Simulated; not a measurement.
Bi2Pd3Br: competing structures

Method: DFT PBE, scalar-relativistic, plane waves, PAW. All cells share a 420 eV cutoff and Γ-centred k meshes spaced at most about 0.3 Å⁻¹ (about 0.25 or finer for metals, 2π included). No spin polarisation.

Formation energies are uncorrected and refer to the elements' standard structures at the same level. The references include crystalline Br.

Temperature and zero-point effects are left out. Larger cells and other orderings weren't all tried, so the list isn't exhaustive. For metals, differences of a few meV/atom aren't resolved. Spin–orbit coupling, which can matter for Bi, is left out. A magnetic state wasn't ruled out in cells without spin, among them P4/mmm at 24.3 Å³/atom, P-3m1, P4/mmm at 21.4 Å³/atom, P6/mmm at 23.4 Å³/atom, R3m and others. The reference form of Br is held partly by dispersion forces, which this level lacks.

Invented guesses were relaxed alike, and ends that match in structure were merged. ΔE counts from the first row. Coordination counts Bi or Pd atoms around Br (for each partner element, those within 1.25 times its shortest distance or 1.15 times the sum of covalent radii, where it is the nearest in units of that sum or under 1.3; a plus sign parts groups by distance over the sum of covalent radii; the shortest distance is added where it exceeds 1.18 times the sum of covalent radii; a slash parts the counts of unlike sites).

```csv
#,reached from,type and space group,atoms,Å³/atom,coordination,ΔE (meV/atom),gap on mesh (eV)
1,"a relaxed cell, shaken at random and relaxed again",Cm (No. 8),12,23.5,Br 3/3+2,0,0.00
2,random cell,P4/mmm (No. 123),6,24.3,Br 2,40,0.00
3,Sn3Te2Se type (P-3m1),P-3m1 (No. 164),6,22.5,Br 6,65,0.00
4,Pr3MgAl2 type (P4/mmm),P4/mmm (No. 123),6,21.4,Br 10 from 3.1 Å,74,0.00
5,random cell,P6/mmm (No. 191),6,23.4,Br 6,78,0.00
6,random cell,R3m (No. 160),6,23.7,Br 3,116,0.00
7,"RbAu3Se2 type (P-3m1), changed on relaxing",P6/mmm (No. 191),6,23.0,Br 6 from 3.4 Å,122,0.00
```

The lowest: Space group Cm (No. 8), monoclinic, a = 20.124 Å, b = 3.712 Å, c = 7.555 Å, β = 92.1°. Bi on its first site has 8 Pd at 2.87–3.07 Å; Bi on its second site has 4 Pd at 2.80–2.81 Å, 2 Pd at 3.07 Å and 1 Bi at 3.20 Å; Bi on its third site has 8 Pd at 2.95–3.09 Å and 2 Br at 3.38–3.56 Å; around Pd on its first site lie 3 Pd at 2.86–2.90 Å and 6 Bi at 2.91–3.02 Å; Br on its first site is surrounded by 1 Pd at 2.52 Å, 2 Pd at 2.73 Å, 1 Bi at 3.38 Å, 4 Br at 3.71–3.79 Å and 1 Bi at 3.77 Å; 7 more sites not described. Its energy over the elements is −0.21 eV/atom. A negative formation energy is needed for stability but isn't enough: competing phases decide. An observed structure of this formula, if there is one, may be missing.

```
Bi Pd Br
1.0
    10.06207   -1.85581    0.00000
    10.06207    1.85581    0.00000
    -0.28229    0.00000    7.54968
Bi Pd Br
4 6 2
Direct
  0.45377 0.45377 0.77995
  0.46009 0.46009 0.30012
  0.63514 0.63514 0.72432
  0.61409 0.61409 0.20711
  0.05056 0.05056 0.93787
  0.03810 0.03810 0.55534
  0.17550 0.17550 0.43980
  0.19026 0.19026 0.02224
  0.89877 0.89877 0.51743
  0.91371 0.91371 0.04513
  0.77392 0.77392 0.48486
  0.78614 0.78614 0.98584
```

The second: Space group P4/mmm (No. 123), tetragonal, a = 3.692 Å, c = 10.692 Å. Bi is surrounded by 4 Pd at 2.86 Å, 4 Pd at 3.11 Å, 1 Bi at 3.38 Å and 4 Bi at 3.69 Å; around Pd on a site of symmetry 4/mmm lie 2 Pd at 2.85 Å, 8 Bi at 3.11 Å and 4 Pd at 3.69 Å; Pd on a site of symmetry 4mm has 1 Br at 2.49 Å, 1 Pd at 2.85 Å and 4 Bi at 2.86 Å; around Br lie 2 Pd at 2.49 Å. Counting Bi or Pd atoms around Br, the first has Br 3/3+2 and the second has Br 2. Cells relaxed within their symmetry can be saddle points.

```
Bi Pd Br
1.0
     3.69236    0.00000    0.00000
     0.00000    3.69236    0.00000
     0.00000    0.00000   10.69152
Bi Pd Br
2 3 1
Direct
  0.50000 0.50000 0.65787
  0.50000 0.50000 0.34213
  0.00000 0.00000 0.50000
  0.00000 0.00000 0.23319
  0.00000 0.00000 0.76681
  0.00000 0.00000 0.00000
```

Some types were kept out of the candidates beforehand, so the set may lack a known form.
